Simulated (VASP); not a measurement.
# Pt4S8Br in VASP: single point with PBE+D3(BJ)

Aim: the single point of Pt4S8Br with PBE+D3(BJ).

Everything below comes from runs of VASP 6.6.1. Logs are shortened: lines on timing, memory, paths and dates and some standing lists are left out, and cuts for length are marked.

## (1) The slab as given

The cell holds a slab with vacuum, 13 atoms: a = 7.140 Å, b = 7.140 Å, c = 13.900 Å, α = 90.00°, β = 90.00°, γ = 120.00°.

The cell was built by a generator and needn't be a form met in nature.

## (2) Single point, PBE+D3(BJ), collinear spin, typed start

File INCAR:

```
SYSTEM = Pt4S8Br
PREC = Accurate ; ENCUT = 520
EDIFF = 1E-6 ; ISMEAR = 0
SIGMA = 0.02 ; LREAL = .False.
LASPH = .True. ; NELM = 150
ALGO = Normal ; ISIF = 2
LWAVE = .False. ; LCHARG = .True.
ISPIN = 2 ; MAGMOM = 0 0 0 0.12 0.12 0 0 0 0 0 0 0.12 0.24
LORBIT = 11 ; LMAXMIX = 4
GGA = PE ; IVDW = 12
LELF = .True. ; LVHAR = .True.
NBANDS = 64
```

File KPOINTS:

```
regular mesh
0
Gamma
  2 2 1
  0 0 0
```

File POSCAR:

```
Pt4S8Br
1.0
    7.1400000000      0.0000000000      0.0000000000
   -3.5700000000      6.1834210000      0.0000000000
    0.0000000000      0.0000000000     13.9000000000
Pt S Br
4 8 1
Direct
   -0.0236808860     -0.0044502873      0.1708510791
   -0.0215905204      0.4966556539      0.1728179137
    0.4801803653     -0.0056779249      0.1711864029
    0.4806179315      0.5015184960      0.1709535252
    0.3109218760      0.1625546764      0.2551615108
    0.1447745528      0.3315132513      0.0829217986
    0.3126575351      0.6638977032      0.2607829496
    0.1446607549      0.8279761317      0.0829122302
    0.8119952311      0.1622436836      0.2605647482
    0.6462075249      0.3305805961      0.0833145324
    0.8120012590      0.6647845909      0.2605185612
    0.6483532455      0.8328672753      0.0799869784
    0.2555762135      0.1180501861      0.4271643165
```

Potentials or basis: VASP PAW PBE potentials, release 64 (Pt, S, Br).

Command:

```
$ cat potpaw_PBE.64/Pt/POTCAR potpaw_PBE.64/S/POTCAR potpaw_PBE.64/Br/POTCAR > POTCAR
$ mpirun -np 1 vasp_std > vasp.out
```

OUTCAR:

```text
SYSTEM = Pt4S8Br
   PREC = Accurate
   ENCUT = 520
   EDIFF = 1E-6
   ISMEAR = 0
   LREAL = .False.
   LASPH = .True.
   NELM = 150
   ISIF = 2
   ISPIN = 2
   LORBIT = 11
   GGA = PE
   IVDW = 12
 IVDW          = 12

 ion  position               nearest neighbor table
   1  0.976  0.996  0.171-   5 2.38  12 2.39  11 2.40   9 2.40   8 2.41   6 2.41
   2  0.978  0.497  0.173-   8 2.40   6 2.40   9 2.40  11 2.40   7 2.40  10 2.40
   3  0.480  0.994  0.171-   5 2.39   7 2.39   9 2.40  12 2.40   8 2.41  10 2.41
   4  0.481  0.502  0.171-   7 2.39  11 2.40   5 2.40  12 2.41   6 2.41  10 2.41
   5  0.311  0.163  0.255-   1 2.38   3 2.39   4 2.40  13 2.42
   6  0.145  0.332  0.083-   2 2.40   1 2.41   4 2.41
   7  0.313  0.664  0.261-   3 2.39   4 2.39   2 2.40
   8  0.145  0.828  0.083-   2 2.40   1 2.41   3 2.41
   9  0.812  0.162  0.261-   1 2.40   3 2.40   2 2.40
  10  0.646  0.331  0.083-   2 2.40   4 2.41   3 2.41
  11  0.812  0.665  0.261-   1 2.40   4 2.40   2 2.40
  12  0.648  0.833  0.080-   1 2.39   3 2.40   4 2.41
  13  0.256  0.118  0.427-   5 2.42

  LATTYP: Found a hexagonal cell.
 ALAT       =     7.1400000000
 C/A-ratio  =     1.9467787115

  Lattice vectors:

 A1 = (   7.1400000000,   0.0000000000,   0.0000000000)
 A2 = (  -3.5700000000,   6.1834210000,   0.0000000000)
 A3 = (   0.0000000000,   0.0000000000,  13.9000000000)

Analysis of symmetry for initial positions (statically):
=====================================================================
 Subroutine PRICEL returns:
 Original cell was already a primitive cell.

 Routine SETGRP: Setting up the symmetry group for a
 hexagonal supercell.

 Subroutine GETGRP returns: Found  1 space group operations
 (whereof  1 operations were pure point group operations)
 out of a pool of 24 trial point group operations.

The static configuration has the point symmetry C_1 .

Analysis of symmetry for dynamics (positions and initial velocities):
=====================================================================
 Subroutine PRICEL returns:
 Original cell was already a primitive cell.

 Routine SETGRP: Setting up the symmetry group for a
 hexagonal supercell.

 Subroutine GETGRP returns: Found  1 space group operations
 (whereof  1 operations were pure point group operations)
 out of a pool of 24 trial point group operations.

The dynamic configuration has the point symmetry C_1 .

[... 173 lines left out ...]
  band No.  band energies     occupation
      1     -16.2574      1.00000
      2     -15.4819      1.00000
      3     -14.2815      1.00000
      4     -14.1490      1.00000
      5     -14.1398      1.00000
      6     -13.9891      1.00000
[... 237 lines left out ...]
     58       4.4453      0.00000
     59       4.7900      0.00000
 Fermi energy:        -0.7058028320

 spin component 2

 k-point     1 :       0.0000    0.0000    0.0000
  band No.  band energies     occupation
      1     -16.1076      1.00000
      2     -15.3438      1.00000
      3     -14.1444      1.00000
      4     -14.1352      1.00000
      5     -14.1213      1.00000
      6     -13.8440      1.00000
[... 237 lines left out ...]
     58       4.4851      0.00000
     59       4.8462      0.00000
 [bands above 59 left out]

------------------------ aborting loop because EDIFF is reached ----------------------------------------

 Edisp (eV)   -3.56343

 E8    (eV) :    -1.5163

  FORCE on cell =-STRESS in cart. coord.  units (eV):
  Direction    XX          YY          ZZ          XY          YZ          ZX
  --------------------------------------------------------------------------------------
  -------------------------------------------------------------------------------------
  Total      -2.31610    -1.96560    -0.57481    -0.12606    -0.04263     0.02509
  in kB      -6.04681    -5.13173    -1.50069    -0.32911    -0.11131     0.06550
  external pressure =       -4.23 kB  Pullay stress =        0.00 kB

 VOLUME and BASIS-vectors are now :
 -----------------------------------------------------------------------------
  energy-cutoff  :      520.00
  volume of cell :      613.68
      direct lattice vectors                 reciprocal lattice vectors
     7.140000000  0.000000000  0.000000000     0.140056022  0.080861387  0.000000000
    -3.570000000  6.183421000  0.000000000     0.000000000  0.161722774  0.000000000
     0.000000000  0.000000000 13.900000000     0.000000000  0.000000000  0.071942446

 POSITION                                       TOTAL-FORCE (eV/Angst)
 -----------------------------------------------------------------------------------
      3.41681      6.15590      2.37483        -0.011526     -0.004666     -0.006092
      5.21278      3.07103      2.40217         0.000135     -0.000946      0.000082
     -0.12124      6.14831      2.37949         0.010433     -0.002574     -0.010699
      1.64119      3.10110      2.37625         0.001317      0.013380     -0.001866
      1.63966      1.00514      3.54675        -0.002738     -0.004615     -0.026872
     -0.14981      2.04989      1.15261         0.000197      0.001201      0.038597
     -0.13774      4.10516      3.62488        -0.000317      0.001678     -0.038819
     -1.92300      5.11973      1.15248        -0.001316     -0.001149      0.037664
      5.21844      1.00322      3.62185        -0.001446     -0.000203     -0.038333
      3.43375      2.04412      1.15807        -0.000105      0.003451      0.036924
      3.42441      4.11064      3.62121        -0.000310      0.001227     -0.037858
      1.65591      5.14997      1.11182        -0.001926      0.002490      0.040279
      1.40338      0.72995      5.93758         0.007602     -0.009273      0.006994
 -----------------------------------------------------------------------------------
    total drift:                                0.000340      0.000396     -0.000245

  FREE ENERGIE OF THE ION-ELECTRON SYSTEM (eV)
  ---------------------------------------------------
  free  energy   TOTEN  =       -66.3133021791 eV

  energy  without entropy=      -66.3133021791  energy(sigma->0) =      -66.31330218

 total charge

# of ion       s       p       d       tot
------------------------------------------
    1        0.690   0.773   7.965   9.429
    2        0.688   0.770   7.952   9.409
    3        0.687   0.762   7.971   9.419
    4        0.685   0.754   7.975   9.414
    5        1.387   2.199   0.000   3.586
    6        1.359   2.274   0.000   3.633
    7        1.360   2.272   0.000   3.632
    8        1.359   2.273   0.000   3.633
    9        1.360   2.271   0.000   3.631
   10        1.359   2.273   0.000   3.633
   11        1.361   2.271   0.000   3.631
   12        1.361   2.265   0.000   3.626
   13        1.628   3.125   0.018   4.772
--------------------------------------------------
tot         15.285  24.281  31.881  71.447

 magnetization (x)

# of ion       s       p       d       tot
------------------------------------------
    1       -0.001   0.002   0.048   0.050
    2       -0.000  -0.000   0.006   0.006
    3        0.001   0.005   0.076   0.082
    4        0.002   0.006   0.095   0.103
    5        0.049   0.051   0.000   0.100
    6        0.001   0.004   0.000   0.005
    7        0.000   0.014   0.000   0.014
    8        0.001   0.003   0.000   0.004
    9        0.000   0.009   0.000   0.009
   10        0.002   0.005   0.000   0.007
   11        0.000   0.011   0.000   0.011
   12        0.006   0.103   0.000   0.109
   13        0.012   0.232   0.002   0.247
--------------------------------------------------
tot          0.075   0.445   0.228   0.749
```

It took 9.5 min on 1 thread of AMD EPYC 9R45 (Zen 5), shared host; peak memory 0.99 GiB.

What came out:

- Free energy: -66.3133 eV
- Largest force: 0.040 eV/Å
- Band gap on the k mesh: 0.25 eV, indirect (least direct gap 0.28 eV)
- Net moment: 1.00 μB per cell
- Site moments: Pt +0.05, +0.01, +0.08, +0.10; S +0.10, +0.01, +0.00, +0.11; Br +0.25 μB
- Valence electrons inside the program's atomic spheres: Pt 9.43, 9.41, 9.42; S 3.59, 3.63; Br 4.77
- Dispersion energy per atom: -0.274 eV

Forces on the atoms (eV/Å):
```
Pt  -0.012 -0.005 -0.006
Pt   0.000 -0.001  0.000
Pt   0.010 -0.003 -0.011
Pt   0.001  0.013 -0.002
S   -0.003 -0.005 -0.027
S    0.000  0.001  0.039
S    0.000  0.002 -0.039
S   -0.001 -0.001  0.038
S   -0.001  0.000 -0.038
S    0.000  0.003  0.037
S    0.000  0.001 -0.038
S   -0.002  0.002  0.040
Br   0.008 -0.009  0.007
```

Levels at points of the mesh, in eV from the valence-band top:
Spin up:
```tsv
k point	band 45	band 46	band 47	band 48	band 49	band 50	band 51	band 52
(0.00, 0.00, 0.00)	-1.67	-1.24	-1.23	-0.10	1.80	1.86	1.93	1.93
(0.50, 0.00, 0.00)	-1.20	-1.14	-1.04	0.00	0.86	0.95	0.98	1.05
(0.00, 0.50, 0.00)	-1.20	-1.14	-1.03	-0.03	0.90	0.92	0.97	1.16
(0.50, 0.50, 0.00)	-1.19	-1.14	-1.04	-0.02	0.89	0.91	0.99	1.11
```
Spin down:
| k point | band 43 | band 44 | band 45 | band 46 | band 47 | band 48 | band 49 | band 50 | band 51 | band 52 |
| --- | --- | --- | --- | --- | --- | --- | --- | --- | --- | --- |
| (0.00, 0.00, 0.00) | -1.70 | -1.62 | -1.58 | -1.19 | -1.17 | 0.29 | 1.88 | 1.91 | 2.00 | 2.01 |
| (0.50, 0.00, 0.00) | -1.28 | -1.24 | -1.15 | -1.12 | -1.02 | 0.28 | 0.92 | 1.01 | 1.05 | 1.16 |
| (0.00, 0.50, 0.00) | -1.29 | -1.26 | -1.15 | -1.11 | -1.00 | 0.25 | 0.93 | 0.97 | 1.04 | 1.32 |
| (0.50, 0.50, 0.00) | -1.29 | -1.26 | -1.15 | -1.11 | -1.01 | 0.26 | 0.93 | 0.97 | 1.06 | 1.25 |

Caveat: the k mesh is coarse (spacing up to 0.51 Å⁻¹), so the values aren't converged; spin-orbit coupling is left out, which moves the levels of the heavy elements. A hybrid or GW would open this gap; PBE tends to underestimate it.
